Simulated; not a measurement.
Relaxing manganese (hcp)

These are results of an electronic-structure code, DFT, PBE, plane waves (420 eV) with PAW, scalar-relativistic, not measurements.

k-point mesh 14×14×8, Fermi-Dirac smearing 0.05 eV, starting moments 3.00, -3.00 μB. Cell and atoms relax.

Starting structure:

```
Mn
1.0
     2.55179    0.00000    0.00000
    -1.27589    2.20991    0.00000
     0.00000    0.00000    4.16707
Mn
2
Direct
  0.33333 0.66667 0.25000
  0.66667 0.33333 0.75000
```

Q: The pressure at the start is -15.7 GPa. By how much does the volume change?

A: From 11.75 to 10.74 Å³ per atom, -8.6 %. The final cell has a = 2.484 Å, c = 4.022 Å (c/a = 1.619).

Q: How much energy does the relaxation gain?

A: 55.7 meV per atom.

Q: Which magnetic state does it end in?

A: antiferromagnetic, largest moment 0.42 μB in the atomic sphere; moments 0.42, -0.42 μB.

Time and hardware: the PBE relaxation behind this (2 atoms in its input) needed 2.3 min (wall time) on one thread of Intel Xeon Platinum 8259CL (Skylake/Cascade Lake). The host was shared with other jobs. The program was a development build.
